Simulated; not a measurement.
Elements on the sites of an ideal fcc lattice, at a guessed lattice constant:

```
CELL_PARAMETERS angstrom
-4.38530 -4.38530 0.00000
0.00000 4.38530 4.38530
-4.38530 4.38530 -4.38530
ATOMIC_POSITIONS crystal
Mg 0.83333 0.66667 0.66667
Mg 0.33333 0.66667 0.66667
Mg 0.16667 0.83333 0.33333
Si 0.83333 0.16667 0.66667
Ca 0.00000 0.50000 0.00000
Ti 0.50000 0.00000 0.00000
Ti 0.33333 0.16667 0.66667
Ti 0.66667 0.33333 0.33333
Ti 0.50000 0.50000 0.00000
Ga 0.00000 0.00000 0.00000
Ga 0.16667 0.33333 0.33333
Ga 0.66667 0.83333 0.33333
```

Cell and atoms were relaxed without symmetry on coarser meshes and computed once more. Computed with DFT r2SCAN, scalar-relativistic, plane waves, PAW.

Cutoff 500 eV; k points 6×6×5 on the computed 12-atom cell (Γ-centred); Gaussian smearing, width 0.10 eV; no spin polarisation.

The relaxation ran on 3×3×2 (shifted) k points with a smearing of 0.1 eV, from sites shaken by 0.02 Å.

Question: What does the relaxation give?

Answer: A volume of 18.53 Å³/atom and no gap on the mesh. It lies 0.09 eV/atom below the elements' standard states (static lattices, no corrections for gases). The atoms leave their sites by 0.49 Å (root mean square) and 0.67 Å at most, and the cell stretches by up to 19.0 % at fixed volume, so the lattice hasn't survived.

```yaml
crystal:
  lattice:
    - [-4.64097, -3.22323, 0.20868]
    - [-0.45122, 3.46578, 4.50270]
    - [-4.82297, 3.61391, -4.19961]
  atoms:
    - { symbol: Mg, position: [0.84981, 0.69049, 0.64713] }
    - { symbol: Mg, position: [0.38987, 0.70844, 0.62135] }
    - { symbol: Mg, position: [0.21070, 0.86280, 0.31716] }
    - { symbol: Si, position: [0.72842, 0.18741, 0.67056] }
    - { symbol: Ca, position: [0.00782, 0.54679, 0.98355] }
    - { symbol: Ti, position: [0.59969, 0.97451, 0.97378] }
    - { symbol: Ti, position: [0.23799, 0.16304, 0.70574] }
    - { symbol: Ti, position: [0.62915, 0.28766, 0.34668] }
    - { symbol: Ti, position: [0.46499, 0.40710, 0.01748] }
    - { symbol: Ga, position: [0.04793, 0.07223, 0.06576] }
    - { symbol: Ga, position: [0.13769, 0.33506, 0.39344] }
    - { symbol: Ga, position: [0.66727, 0.76179, 0.26387] }
```

The final mesh leaves forces up to 0.12 eV/Å and stresses up to 0.2 GPa: the relaxation ran on a coarser mesh, so the cell's shape, its bonds and its energy belong partly to that mesh.

Cost: 2 runs of about 53 core-minutes in all (earlier runs that led there not counted), on Arm Neoverse V2 (shared hosts).